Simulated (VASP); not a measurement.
Runs of VASP 6.6.1 on TbS. Symmetry: F-43m, No. 216, cubic system. Conventional cell: a = 6.060 Å, b = 6.060 Å, c = 6.060 Å, α = 90.00°, β = 90.00°, γ = 90.00°. Around Tb (site symmetry -43m) lie 4 S at 2.62 Å. S (site symmetry -43m) is surrounded by 4 Tb at 2.62 Å. The cell comes from a database or a generator and needn't be the stable form of this composition.

```tsv
level	spin	U	gap on the mesh (eV)	pressure (GPa)	moment (μB)
LDA+U	collinear, random start	Tb f U = 4 eV	none	-1.1	6.19
LDA+U	off	Tb f U = 8 eV	none	(a)	-
r2SCAN+U	collinear, ferromagnetic start	Tb f U = 2 eV	none	3.7	5.70
LDA+U	collinear, ferromagnetic start	Tb f U = 4 eV	none	-1.0	6.19
r2SCAN+U	collinear, random start	Tb f U = 2 eV	none	2.7	6.55
r2SCAN+U	collinear, ferromagnetic start	Tb f U = 8 eV	none	(b)	6.55
```

Alike in all rows: task single point; potentials or basis VASP PAW PBE potentials, release 64 (Tb, S); cell as given; k mesh 5 × 5 × 5; cutoff (eV) 520; smearing gaussian 0.05 eV.

Q: Estimate the missing entries.

A: (a) 0.5; (b) 3.2.

Caveats: the PAW data sets were made with another functional, which shifts forces and pressure a little; the magnetic or orbital state may not be the lowest (some runs); spin-orbit coupling is left out, which moves the levels of the heavy elements (some runs); U without spin polarisation on a metal has little footing (some runs).

A k mesh can miss the band edges, and the runs leave out spin-orbit coupling on Tb.

A gap of «none» marks a metal or a gap under the smearing width.

Not every run made on this cell is shown here.

Wall time of the runs with 2 atoms in the input: LDA+U single point (3 runs), 44 to 96 s each on one MPI rank of Intel Xeon Platinum 8175M (Skylake/Cascade Lake); r2SCAN+U single point (3 runs), 5.8 to 8.8 min each on one MPI rank of AMD EPYC 7R43 (Zen 3). Launch command: `mpirun -np 1 vasp_std > vasp.out`. Each time covers all that its run computed. The hosts were shared with other jobs, which can slow a run.
